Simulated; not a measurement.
# Ca₂CdSb₂: settings compared

input.yaml:

```yaml
crystal:
  lattice:
    - [4.445469, 0.0, 0.0]
    - [2.222735, -8.517682, 0.0]
    - [0.0, 0.0, -7.46502]
  atoms:
    - { symbol: Ca, position: [0.2991, 0.4018, 0.42792] }
    - { symbol: Ca, position: [0.7009, 0.5982, 0.92792] }
    - { symbol: Ca, position: [0.46511, 0.06978, 0.76894] }
    - { symbol: Ca, position: [0.53489, 0.93022, 0.26894] }
    - { symbol: Cd, position: [0.09901, 0.80198, 0.60833] }
    - { symbol: Cd, position: [0.90099, 0.19802, 0.10833] }
    - { symbol: Sb, position: [0.06242, 0.87516, 0.97878] }
    - { symbol: Sb, position: [0.93758, 0.12484, 0.47878] }
    - { symbol: Sb, position: [0.32034, 0.35932, 0.0047] }
    - { symbol: Sb, position: [0.67966, 0.64068, 0.5047] }
  symmetry: { tolerance: 0.0003 }
kpoints:
  mp_grid: { grid: [4, 4, 3], shift: [0, 0, 0] }
magnetization:
  spin_polarized: false
scf:
  occupations: { method: fermi_dirac, width: 0.0411 }
hamiltonian:
  pseudopotentials: { kind: paw }
  xc: pbe
basis:
  ecutwfc: 420
output:
  forces: true
  stress: true
  eigenvalues: true
```

Launch command:

```bash
dft run input.yaml --threads 1 --pin off --max-ram 2560MiB --backend cpu --events-out ev --progress --plain --runs-dir out
```

Origin of the cell: a known structure type with other elements, at an estimated volume, so it need not be a known compound.

Output of this run (shortened):

```
SCF iter   1: F=—  HF=-49721.761015 eV  Δρ=1.21e-3  dr2=6.03e-3  defer=2
SCF iter   2: F=—  HF=-49721.764990 eV  Δρ=8.03e-4  dr2=3.19e-3  defer=24
SCF iter   3: F=—  HF=-49721.765064 eV  Δρ=2.42e-4  dr2=4.32e-4  defer=3
SCF iter   4: F=—  HF=-49721.765030 eV  Δρ=1.23e-4  dr2=8.84e-5  defer=3
SCF iter   5: F=—  HF=-49721.764782 eV  Δρ=4.96e-5  dr2=1.35e-5  defer=3
SCF iter   6: F=—  HF=-49721.764782 eV  Δρ=1.02e-5  dr2=5.12e-7  defer=3
SCF iter   7: F=-49721.764782 eV  HF=-49721.764782 eV  Δρ=4.10e-6  dr2=7.71e-8
SCF 1 converged in 7 iterations: F = -49721.764782 eV  dr2 = 7.71e-8
SCF converged after 7 iterations
Free energy (F): -49721.764782 eV
Harris-Foulkes:  -49721.764782 eV  (|F-HF|=1.16e-8)
Internal energy: -49721.764775 eV  (E = F + TS)
E sigma→0 (E₀):  -49721.764778 eV
Entropy (-TS):   -0.000008 eV (-0.001 meV/atom)
Fermi energy:    9.696770 eV
--- Per-component energies (eV) ---
  E_band       = -2163.114620
  E_kinetic    = 2963.624645
  E_local      = -18209.300068  (includes V_loc(G=0)·N_el)
  E_nonlocal   = 1772.602284
  E_hartree    = 8078.777210
  E_xc         = -1463.859288
  E_vxc        = -1523.829179  (∫ρ·V_xc dr)
  E_paw        = -29905.172674  (= ΣΔE_a)
  E_vpaw       = -3323.767647  (= ΣTr[D̂ρ^β])
  E_aug_tail   = -0.000004  (compensation charges beyond the density's cutoff)
  E_ewald      = -12958.436880
  E_smearing   = -0.000008  (= −TS)
  Σ components = -49721.764782   (vs F -49721.764782, Δ=0.00e0)
--- Forces (eV/Å), atoms counted from 1 ---
  atom   1  Ca    -0.000000     0.221906    -0.050358
  atom   2  Ca     0.000000    -0.221906    -0.050358
  atom   3  Ca    -0.000000     0.295730     0.090332
[… 2 lines left out …]
  atom   6  Cd    -0.000000     0.352767    -0.070319
  atom   7  Sb    -0.000000     0.398144    -0.298411
  atom   8  Sb     0.000000    -0.398144    -0.298411
  atom   9  Sb     0.000000    -0.672021     0.328745
  atom  10  Sb    -0.000000     0.672021     0.328745
  max |Σ_I F_I| component: 2.08e-5 eV/Å
--- Stress (GPa, compression-positive) ---
        6.061751       0.000000      -0.000000
        0.000000       4.352039       0.000000
       -0.000000       0.000000       3.652169
  P = ⅓ Tr σ = 4.6887 GPa (46.887 kbar)
```

The same input was run again with these changes:

1. `accuracy` default → medium
2. `scf.occupations.width` 0.0411 → default; `scf.occupations.method` fermi_dirac → tetrahedron; `basis.xc_grid` default → 1
3. `basis.ecutwfc` 420 → "22.0 Ry"; `total_charge` default → -1
4. `basis.xc_grid` default → 1

```csv
run,end,SCF iterations,P (GPa),max force component (eV/Å),moment (μB),ΔE(σ→0) (meV/atom)
base,converged,7,4.69,0.672,–,0
1,converged,7,4.69,0.672,–,0.00
2,converged,7,4.69,0.672,–,0.00
3,converged,9,–,0.684,–,–
4,converged,7,4.69,0.672,–,0.00
```

Energies are compared only where functional, datasets, charge and starting cell are the same.

Not properties of the system: run 3 (too coarse or loose: `basis.ecutwfc` = "22.0 Ry").

Caveats of the base run: no spin-orbit coupling, though heavy elements are present.

Run 2: forces and stress under tetrahedra may miss the slope of the energy.
Run 3: charged cell with a uniform background, whose pressure depends on convention; no moments, though an odd count or open d shells may carry them; the cutoff lies below the datasets' advice; the k mesh is coarse if the cell is a metal.

Time of the base run: 49 s on 1 thread of Arm Neoverse N1, on a shared host, peak memory 0.58 GiB, from the program's own first density.
